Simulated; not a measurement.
# Ga4SbAs3: balancing the decomposition

Computed with DFT PBE, scalar-relativistic, plane waves, PAW. Settings: cutoff 420 eV, Γ-centred meshes spaced at most about 0.3 Å⁻¹, and about 0.25 Å⁻¹ or finer for metals (2π included), Gaussian smearing. No spin polarisation.

Energies over the elements count from the elements' standard structures at the same level, with no fitted energy shifts.

Temperature and zero-point effects are left out. The k mesh leaves some 4 meV/atom of noise in the energy of each metallic cell. Spin–orbit coupling, which can matter for Sb, is left out. The reference form of As is held partly by dispersion forces, which this level lacks.

A trial structure of Ga4SbAs3 (reached from: Sb and As ordered on zinc blende sites; relaxed: space group P-43m (No. 215), a = 5.868 Å) has a formation energy of -0.281 eV/atom. At its composition the lowest mixture among the elements and 8 reference phases computed alike (others may be missing) consists of these:

```tsv
phase	source	ΔE_f (eV/atom)
GaAs (F-43m)	COD	-0.352
GaSb (F-43m)	COD	-0.166
```

Problem. Write the balanced decomposition and find its energy per atom, per formula unit and per mole of formula units.

Solution. Balancing Ga, Sb and As gives Ga4SbAs3 → 3 GaAs + GaSb. The left side holds 8 atoms, and the products take 6/8 (GaAs) and 2/8 (GaSb) of them. The mixture therefore lies at 6/8 × (-0.352) + 2/8 × (-0.166) = -0.306 eV/atom. The reaction energy is -0.306 − (-0.281) = -0.025 eV/atom. Times 8 atoms that is -0.200 eV per Ga4SbAs3, and times 96.485 it is -19 kJ per mole of Ga4SbAs3. Decomposition is downhill, so the trial structure is unstable against this mixture. A margin this small is within the errors of the functional.
